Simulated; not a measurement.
# Sb and Li on Mg(0001), bridge start, 2x2 cell: work function, bands and core levels

What would XPS and UPS show for Sb and Li on Mg(0001), bridge start, 2x2 cell?

Main program and level: unnamed code; DFT, PBE, plane-wave PAW, default files, scalar-relativistic, in the first sound run; inputs show where later runs differ.

## 1. Set-up

The cell holds 4 atoms: 4 Mg. Its edges and angles: a = 3.190 Å, b = 3.190 Å, c = 22.785 Å, α = 90.0°, β = 90.0°, γ = 60.0°. It derives from Mg. Vacuum lies along c.

## 2. The clean face

The clean face is the reference for what the added atoms change.

The input, input.yaml:

```yaml
crystal:
  lattice:
    - [3.19, 0.0, 0.0]
    - [1.595, 2.7626210381, 0.0]
    - [0.0, 0.0, 22.785]
  atoms:
    - { symbol: Mg, position: [0.0, 0.0, 0.670836076] }
    - { symbol: Mg, position: [0.666666667, 0.666666667, 0.556945359] }
    - { symbol: Mg, position: [0.0, 0.0, 0.443054641] }
    - { symbol: Mg, position: [0.666666667, 0.666666667, 0.329163924] }
kpoints:
  mp_grid: { grid: [18, 18, 1] }
scf:
  occupations: { method: fermi_dirac, width: 0.05 }
  n_extra_bands: 12
hamiltonian:
  xc: pbe
  pseudopotentials: { kind: paw }
output:
  forces: true
  write_potential: true
  volumetric_format: []
  dos:
    projected: true
    de: 0.05
    e_range: [-30, 12]
    method: { smearing: { sigma: 0.1, scheme: gaussian } }
efield:
  axis: 3
  dipole_correction: true
relax:
  f_tol: 0.03
  max_steps: 50
  constraints: [{ sites: [2, 3] }]
```

The run is started by

```console
dft run input.yaml --threads 4 --pin off --max-ram 20480MiB --backend cpu --events-out ev --progress --plain --runs-dir out
```

Numbers of over 12 decimals in the logs are rounded to 6 here.

The program printed:

```text
scf.n_extra_bands = 12 over 20 filled bands (N_el = 40.0): the run solves 32 bands
Engine: dft, aarch64-unknown-linux-gnu
Pseudopotentials: kind: paw
Pseudopotential: Mg, paw, valence charge 10, recommended cutoff 420 eV (normal), Mg.paw
Functional definition: PBE
  parameter kappa = 0.804
  parameter beta = 0.066725
  exchange = pbe_x(kappa = kappa, mu = beta*pi^2/3)
  correlation = pbe_c(beta = beta)
Crystal: 4 atoms, lattice volume = 200.799 Å³
Basis set: ecut = 420 eV, 3977 PW (Γ), exchange–correlation on 48×48×320 points (8 copies of the dense FFT grid, shifted against one another)
Bands: 32, of which v1, the nominal top of the filled ones, is band 20 counted from 1 (19 counted from 0)
Symmetry: 6 space group operations
k-points: 37 of 324 (time reversal used)
Non-local potential: Mg, projectors of the file, l = 0: 3, l = 1: 2, l = 2: 1
PAW form: soft (Blöchl's): semilocal exchange-correlation on the pseudo side does not see the compensation charge
PAW one-centre angular grid: Mg, 110 points (default); XC on 64 Gauss nodes
Initial density: superposition of atomic densities (neutral atoms: chi_scale 0, normalization atom), corrected by the library's trained network
Initial wavefunctions: pseudopotential atomic-orbital guess
Functional: x = pbe(κ = 0.804, μ = 0.219515), c = pbe(β = 0.066725)
SCF iter   1: F=—  HF=-7694.609255 eV  |F-HF|=—  |Δ(HF+E_count)|=         —  Δρ=7.13e-4  dr2=4.73e-3  ethr=1.77e-3  p=0.000 e·Å  D=2.50e-14 V/Å  ΔV_dip=-0.00 eV  dr2_dipole=4.46e-8  V_vac-E_F(+/−)=3.83/3.83 eV  ⟨swp⟩=6.4  Hψ=6165  notcnv=0  defer=62
efield: sawtooth ramp at fractional position 0.9500 (placed from the atoms, in the widest stretch of the axis that holds none; the zero of the levels goes with the place), width 0.1000; the density the first Hamiltonian is built on has a dipole p = 0.000 e·Å; the dipole correction subtracts the counter field D = 2.50e-14 V/Å, which shifts the + side's vacuum level by -0.00 eV against the − side's; the planar-averaged density in the ramp window peaks in size at 5.0e-5 e/Å³
preconditioner: auto → LDOS  [metal: Δε(μ)=0.086 eV  Ē_g=7.186 eV  σ=0.050 eV  W_gap=0.35  n_scr=14 (ndim 8)  ℏωp=7.4 eV  f_vac=0.481  D(μ)=1.95/eV (n_scr^D=8)  β→1.0]
SCF iter   2: F=—  HF=-7694.609484 eV  |F-HF|=—  |Δ(HF+E_count)|=   2.28e-4  Δρ=2.75e-4  dr2=3.71e-4  ethr=1.18e-5  p=-0.000 e·Å  D=-3.93e-6 V/Å  ΔV_dip=0.00 eV  dr2_dipole=2.84e-8  V_vac-E_F(+/−)=3.79/3.79 eV  ⟨swp⟩=2.0  Hψ=1850  notcnv=0  defer=164
SCF iter   3: F=—  HF=-7694.609467 eV  |F-HF|=—  |Δ(HF+E_count)|=   1.61e-5  Δρ=1.05e-4  dr2=5.28e-5  ethr=9.26e-7  p=0.000 e·Å  D=2.14e-7 V/Å  ΔV_dip=-0.00 eV  dr2_dipole=3.50e-9  V_vac-E_F(+/−)=3.77/3.77 eV  ⟨swp⟩=3.0  Hψ=1891  notcnv=0  defer=164
iter 4 did not close the SCF: its close was put off for the readings that it lacked (scf_convergence_deferred on its scf_iter line)
SCF iter   4: F=-7694.609465 eV  HF=-7694.609464 eV  |F-HF|=4.17e-7  |Δ(HF+E_count)|=   3.18e-6  Δρ=1.62e-5  dr2=1.03e-6  ethr=1.32e-7  p=0.000 e·Å  D=8.20e-7 V/Å  ΔV_dip=-0.00 eV  dr2_dipole=2.44e-10  V_vac-E_F(+/−)=3.76/3.76 eV  ⟨swp⟩=3.0  Hψ=1864  notcnv=0  defer=164
iter 5 did not close the SCF: its close was put off for the readings that it lacked (scf_convergence_deferred on its scf_iter line)
SCF iter   5: F=-7694.609465 eV  HF=-7694.609465 eV  |F-HF|=2.46e-8  |Δ(HF+E_count)|=   7.01e-7  Δρ=4.33e-6  dr2=6.75e-8  ethr=2.57e-9  p=0.000 e·Å  D=1.85e-7 V/Å  ΔV_dip=-0.00 eV  dr2_dipole=3.11e-12  V_vac-E_F(+/−)=3.76/3.76 eV  ⟨swp⟩=2.1  Hψ=1616  notcnv=0  defer=164
SCF iter   6: F=-7694.609465 eV  HF=-7694.609465 eV  |F-HF|=2.17e-9  |Δ(HF+E_count)|=  2.27e-10  Δρ=1.92e-6  dr2=4.50e-9  ethr=1.69e-10  p=-0.000 e·Å  D=-2.50e-9 V/Å  ΔV_dip=0.00 eV  dr2_dipole=1.65e-12  V_vac-E_F(+/−)=3.76/3.76 eV  ⟨swp⟩=11.4  Hψ=7279  notcnv=0
SCF 1 converged in 6 iterations: F = -7694.609465 eV  dr2 = 4.50e-9
  greatest PAW one-centre occupation: 1.000 electrons in one spin orbital (limit 2), on the Mg atom at site 1 (counted from 0), in its partial waves of l = 0
relax step   1: F+E_penalty+E_count = -7694.60946500 eV  Δ(F+E_penalty+E_count) = +0.000e0 eV  max|allowed force component| = 4.974e-2 eV/Å  Δτ_max = 0.0000 Å  (6 SCF iters, dr2 threshold 2.25e-5 eV, accepted)
Initial density: handed on by an earlier stage of this run
Initial wavefunctions: those handed on with the density
iter 1 solved again at ethr=6.86e-6 eV; its pass at ethr=3.10e-3 eV (dr2=2.74e-3 eV) is discarded
SCF iter   1: F=—  HF=-7694.610400 eV  |F-HF|=—  |Δ(HF+E_count)|=         —  Δρ=2.56e-4  dr2=9.58e-4  ethr=6.86e-6  p=0.000 e·Å  D=2.43e-7 V/Å  ΔV_dip=-0.00 eV  dr2_dipole=1.75e-5  V_vac-E_F(+/−)=3.76/3.76 eV  ⟨swp⟩=2.4  Hψ=3967  notcnv=0  defer=173
efield: sawtooth ramp at fractional position 0.9500 (handed on by an earlier solve), width 0.1000; the density the first Hamiltonian is built on has a dipole p = 0.000 e·Å; the dipole correction subtracts the counter field D = 2.43e-7 V/Å, which shifts the + side's vacuum level by -0.00 eV against the − side's; the planar-averaged density in the ramp window peaks in size at 6.9e-6 e/Å³
preconditioner: auto → LDOS  [metal: Δε(μ)=0.022 eV  Ē_g=7.142 eV  σ=0.050 eV  W_gap=0.11  n_scr=14 (ndim 8)  ℏωp=7.4 eV  f_vac=0.478  D(μ)=2.05/eV (n_scr^D=8)  β→1.0]
SCF iter   2: F=—  HF=-7694.610330 eV  |F-HF|=—  |Δ(HF+E_count)|=   7.03e-5  Δρ=9.33e-5  dr2=1.14e-4  ethr=2.39e-6  p=-0.000 e·Å  D=-1.39e-4 V/Å  ΔV_dip=0.00 eV  dr2_dipole=2.04e-5  V_vac-E_F(+/−)=3.76/3.76 eV  ⟨swp⟩=1.8  Hψ=1146  notcnv=0  defer=173
SCF iter   3: F=—  HF=-7694.610330 eV  |F-HF|=—  |Δ(HF+E_count)|=   4.00e-7  Δρ=2.59e-5  dr2=5.72e-6  ethr=2.86e-7  p=0.000 e·Å  D=5.43e-5 V/Å  ΔV_dip=-0.00 eV  dr2_dipole=2.22e-8  V_vac-E_F(+/−)=3.76/3.76 eV  ⟨swp⟩=2.0  Hψ=1203  notcnv=0  defer=173
SCF iter   4: F=—  HF=-7694.610326 eV  |F-HF|=—  |Δ(HF+E_count)|=   4.30e-6  Δρ=5.63e-6  dr2=2.48e-7  ethr=1.43e-8  p=0.000 e·Å  D=1.01e-4 V/Å  ΔV_dip=-0.00 eV  dr2_dipole=2.29e-9  V_vac-E_F(+/−)=3.76/3.76 eV  ⟨swp⟩=2.0  Hψ=1154  notcnv=0  defer=173
SCF iter   5: F=-7694.610326 eV  HF=-7694.610326 eV  |F-HF|=3.79e-9  |Δ(HF+E_count)|=   4.16e-8  Δρ=1.44e-6  dr2=7.44e-9  ethr=2.50e-10  p=0.000 e·Å  D=1.30e-4 V/Å  ΔV_dip=-0.00 eV  dr2_dipole=9.50e-10  V_vac-E_F(+/−)=3.76/3.76 eV  ⟨swp⟩=13.9  Hψ=7284  notcnv=0
SCF 2 converged in 5 iterations: F = -7694.610326 eV  dr2 = 7.44e-9
  greatest PAW one-centre occupation: 1.000 electrons in one spin orbital (limit 2), on the Mg atom at site 2 (counted from 0), in its partial waves of l = 0
relax step   2: F+E_penalty+E_count = -7694.61032568 eV  Δ(F+E_penalty+E_count) = -8.607e-4 eV  max|allowed force component| = 1.373e-2 eV/Å  Δτ_max = 0.0300 Å  (5 SCF iters, accepted)
NSCF: frozen V_eff on 37 k-points
the band table was solved once a step of the walk had ended and its energy, with any forces and stress, was formed, with the checks that follow a solve (6764 applications of the Hamiltonian). They found nothing against the state; the energy, forces and stress were not computed again (output.eigenvalues in the input reference)
WARN: The output density's exchange-correlation potential varies sharply where the density is thin. Do not read a vacuum level from v_tot or v_xc, or from such a field of the output density. On a cell that repeats whose density bears no net charge and no dipole along the vacuum's axis use v_es (v_loc + v_h of the components); under efield.dipole_correction with no amplitude use v_es + v_field, which holds any externa [...]
SCF converged after 5 iterations
Free energy (F): -7694.610326 eV
Harris-Foulkes:  -7694.610326 eV  (|F-HF|=3.79e-9)
Internal energy: -7694.593863 eV  (E = F + TS)
E sigma→0 (E₀):  -7694.602094 eV
Entropy (-TS):   -0.016463 eV (-4.116 meV/atom)
Fermi energy:    0.592899 eV
Dipole field:    D = 0.000171 V/Å  (p = 0.000190 e·Å, saw-weighted, corrected)
Work function:   Φ+ = 3.7569 eV   Φ− = 3.7608 eV
Levels:          The Fermi level and band energies are counted from a zero that moves with the ramp; work functions are not
--- Per-component energies (eV) ---
  E_band       = -1631.482531
  E_kinetic    = 297.877345
  E_local      = -25631.497568  (includes V_loc(G=0)·N_el)
  E_nonlocal   = 383.031333
  E_hartree    = 11788.987729
  E_xc         = -112.358809
  E_vxc        = -144.879235  (∫ρ·V_xc dr)
  E_paw        = -1170.506755  (= ΣΔE_a)
  E_vpaw       = -113.982694  (= ΣTr[D̂ρ^β])
  E_aug_tail   = -0.000014  (compensation charges beyond the density's cutoff)
  E_efield     = 0.000000  (sawtooth field / dipole correction)
  E_vefield    = -0.000057  (∫n·V_field dr)
  E_ewald      = 6749.872876
  E_smearing   = -0.016463  (= −TS)
  E_closure    = 0.000000  (closes the sum)
  Σ components = -7694.610326   (vs F -7694.610326, Δ=0.00e0)
--- Forces (eV/Å), atoms counted from 1 ---
  atom   1  Mg     0.00000000    -0.00000000     0.01373062
  atom   2  Mg    -0.00000000     0.00000000    -0.01101544
  atom   3  Mg     0.00000000    -0.00000000     0.04485275
  atom   4  Mg    -0.00000000     0.00000000    -0.04757133
  max |Σ_I F_I| component: 3.40e-6 eV/Å
--- Band table (eV; the first three rows and the last of 37) ---
  k-point 0: bands = [... 16 lower, -6.0067, -5.2160, -3.9274, -2.1723, -0.4125, 1.7848, 3.3578, 4.3668, ... 8 higher]
  k-point 1: bands = [... 16 lower, -5.9456, -5.1553, -3.8673, -2.1125, -0.3558, 1.8422, 3.4164, 4.4257, ... 8 higher]
  k-point 2: bands = [... 16 lower, -5.7626, -4.9735, -3.6872, -1.9334, -0.1855, 2.0136, 3.5914, 4.6018, ... 8 higher]
  k-point 36: bands = [... 16 lower, 0.2973, 0.3234, 0.3321, 1.0002, 1.0056, 1.0143, 2.1722, 2.8225, ... 8 higher]
--- Relaxed structure (2 steps of the walk, 2 accepted, 0 SCFs on fresh bases) ---
  F+E_penalty+E_count = -7694.61032568 eV   max|allowed force component| = 1.373e-2 eV/Å
  atoms:
    - { symbol: Mg, position: [0, 0, 0.672154] }
    - { symbol: Mg, position: [0.666667, 0.666667, 0.557087] }
    - { symbol: Mg, position: [0.0, 0.0, 0.443054641] }
    - { symbol: Mg, position: [0.666667, 0.666667, 0.329163924] }
```

Elapsed: 7.7 s, on 4 threads of Arm Neoverse V1, shared host; peak memory 0.58 GiB; 30 s of CPU time.

The steps of the relaxation:

| step | energy less that of the first step (eV) | largest force component (eV/Å) |
| --- | --- | --- |
| 1 | 0.0000 | 0.0497 |
| 2 | -0.0009 | 0.0137 |

Forces are held to the 6 operations that the run works with; a distortion that breaks them can't arise in this run.

The atoms that moved most (Å):

| atom | dx | dy | dz | length |
| --- | --- | --- | --- | --- |
| Mg1 | 0.000 | 0.000 | 0.030 | 0.030 |

Numbers from this step:

```yaml
free_energy: -7694.6103 eV
energy_at_zero_smearing: -7694.6021 eV
smearing_term_ts: 0.01646 eV
fermi_energy: 0.5929 eV
symmetry_operations: 6
zero_of_energy: Fermi level
share_of_occupied_states_in_no_projected_shell: 0.2668 of the occupied states in the window
dos_at_the_fermi_level: 2.031 states/eV/cell
work_function_upper_face: 3.757 eV
work_function_lower_face: 3.760 eV
```

The DOS has structure finer than the step of the table below, so its rows give means over 0.5 eV, whole bins alone (the curve runs from -8.32 to 6.17 eV). Peaks (eV: height): total 2.27: 3.33, 2.67: 3.45, 3.38: 3.25, 4.17: 5.11, 4.47: 4.22, 4.78: 3.36, 5.38: 4.76; Mg 3s -4.33: 1.24, -3.62: 1.46, -2.83: 1.64, -2.02: 1.58, -1.62: 1.38, -1.23: 1.35, 0.88: 0.983; Mg 3p* 2.67: 3.15, 3.38: 2.97, 4.17: 4.78, 4.47: 4.08, 4.78: 3.26, 5.38: 4.57, 5.97: 4.23.

* holds the states left over by the projection beside any projected weight of its own. Table of DOS by E, zero at the Fermi level; means over each step; values in states/eV/cell:

| E (eV) | total | Mg 3s | Mg 3p* |
| --- | --- | --- | --- |
| -7.5 | 0 | 0 | 0 |
| -7.0 | 0.00147 | 0.00146 | 5.5e-6 |
| -6.5 | 0.253 | 0.252 | 0.00102 |
| -6.0 | 0.439 | 0.436 | 0.00288 |
| -5.5 | 0.739 | 0.730 | 0.00912 |
| -5.0 | 0.735 | 0.723 | 0.0129 |
| -4.5 | 0.942 | 0.912 | 0.0296 |
| -4.0 | 1.06 | 1.01 | 0.0487 |
| -3.5 | 1.23 | 1.15 | 0.0828 |
| -3.0 | 1.26 | 1.12 | 0.133 |
| -2.5 | 1.33 | 1.15 | 0.173 |
| -2.0 | 1.63 | 1.30 | 0.332 |
| -1.5 | 1.50 | 1.05 | 0.446 |
| -1.0 | 1.93 | 0.987 | 0.941 |
| -0.5 | 1.94 | 0.613 | 1.33 |
| 0.0 | 1.90 | 0.536 | 1.36 |
| 0.5 | 1.56 | 0.465 | 1.10 |
| 1.0 | 2.16 | 0.725 | 1.44 |
| 1.5 | 2.29 | 0.406 | 1.89 |
| 2.0 | 2.36 | 0.378 | 1.98 |
| 2.5 | 2.73 | 0.342 | 2.39 |
| 3.0 | 2.14 | 0.204 | 1.94 |
| 3.5 | 2.88 | 0.245 | 2.64 |
| 4.0 | 3.36 | 0.218 | 3.14 |
| 4.5 | 3.54 | 0.134 | 3.41 |
| 5.0 | 2.81 | 0.0767 | 2.73 |
| 5.5 | 3.78 | 0.159 | 3.62 |

From the Fermi level. Planar mean, electrostatic potential against z:

| z (Å) | planar mean, electrostatic potential (eV) |
| --- | --- |
| 0.0 | 3.76 |
| 0.5 | 3.76 |
| 1.0 | 3.76 |
| 1.5 | 3.76 |
| 2.0 | 3.76 |
| 2.5 | 3.76 |
| 3.0 | 3.76 |
| 3.5 | 3.76 |
| 4.0 | 3.75 |
| 4.5 | 3.71 |
| 5.0 | 3.61 |
| 5.5 | 3.31 |
| 6.0 | 2.47 |
| 6.5 | 0.284 |
| 7.0 | -5.27 |
| 7.5 | -11.7 |
| 8.0 | -5.12 |
| 8.5 | 0.186 |
| 9.0 | 0.584 |
| 9.5 | -3.55 |
| 10.0 | -11.4 |
| 10.5 | -6.86 |
| 11.0 | -0.309 |
| 11.5 | 0.865 |
| 12.0 | -2.20 |
| 12.5 | -10.4 |
| 13.0 | -8.68 |
| 13.5 | -1.04 |
| 14.0 | 0.994 |
| 14.5 | -0.962 |
| 15.0 | -8.52 |
| 15.5 | -10.6 |
| 16.0 | -2.49 |
| 16.5 | 1.33 |
| 17.0 | 2.88 |
| 17.5 | 3.46 |
| 18.0 | 3.66 |
| 18.5 | 3.73 |
| 19.0 | 3.75 |
| 19.5 | 3.75 |
| 20.0 | 3.76 |
| 20.5 | 3.76 |
| 21.0 | 3.76 |
| 21.5 | 3.76 |
| 22.0 | 3.76 |
| 22.5 | 3.76 |

The spectra weight each projected shell by its atomic cross section (Dirac–Hartree–Slater) and angular factor, for unpolarised light with the analyser at 54.7° from the beam. Broadening, on top of any smearing of the DOS itself: a Gaussian of 0.45 eV and a Lorentzian of 0.1 eV plus 0.08 times the binding energy (full widths), Fermi edge at 300 K. Each atom is damped by exp[−depth/(λ cos θ)], θ = 45° from the normal, λ from the universal curve. Curves are cut 10 eV under the photon energy, above any shell that the free atom's threshold puts out of reach, or at the lower edge of the window: 8.3 eV at 21.2 eV, 8.3 eV at 60 eV, 8.3 eV at 250 eV, 8.3 eV at 1486.7 eV and 8.3 eV at 5950 eV. Dipole terms alone, which is rough above 3 keV; no background, satellites or final-state effects.

How the area divides among the shells (%):

| shell | 21.2 eV | 60 eV | 250 eV | 1486.7 eV | 5950 eV |
| --- | --- | --- | --- | --- | --- |
| Mg 3s | 89.7 | 81.9 | 89.2 | 97.5 | 99.3 |
| Mg 3p* | 10.3 | 18.1 | 10.8 | 2.5 | 0.7 |

Cross sections used, in Mb an electron:

| shell | 21.2 eV | 60 eV | 250 eV | 1486.7 eV | 5950 eV |
| --- | --- | --- | --- | --- | --- |
| Mg 3s | 0.12 | 0.058 | 0.0069 | 1.8e-4 | 4.8e-6 |
| Mg 3p* | 0.039 | 0.035 | 0.0023 | 1.3e-5 | 9.1e-8 |

At the Fermi level the DOS is 2.03 states/eV a cell.

[end of part 1 of 6]

[Logs are printed without paths, hosts, clocks, repeated set-up lines and the standing remarks that a program may print on its own settings, such as how far it seeks lower states.]

[Hosts, paths, dates, database ids (printed as entryN), source tags and the programs' standing remarks are cut or masked in the printed files.]

[Maps of the electrostatic potential energy from the program leave out the sawtooth potential of an applied field or a dipole correction, so their vacuum need not be flat; work functions include it.]
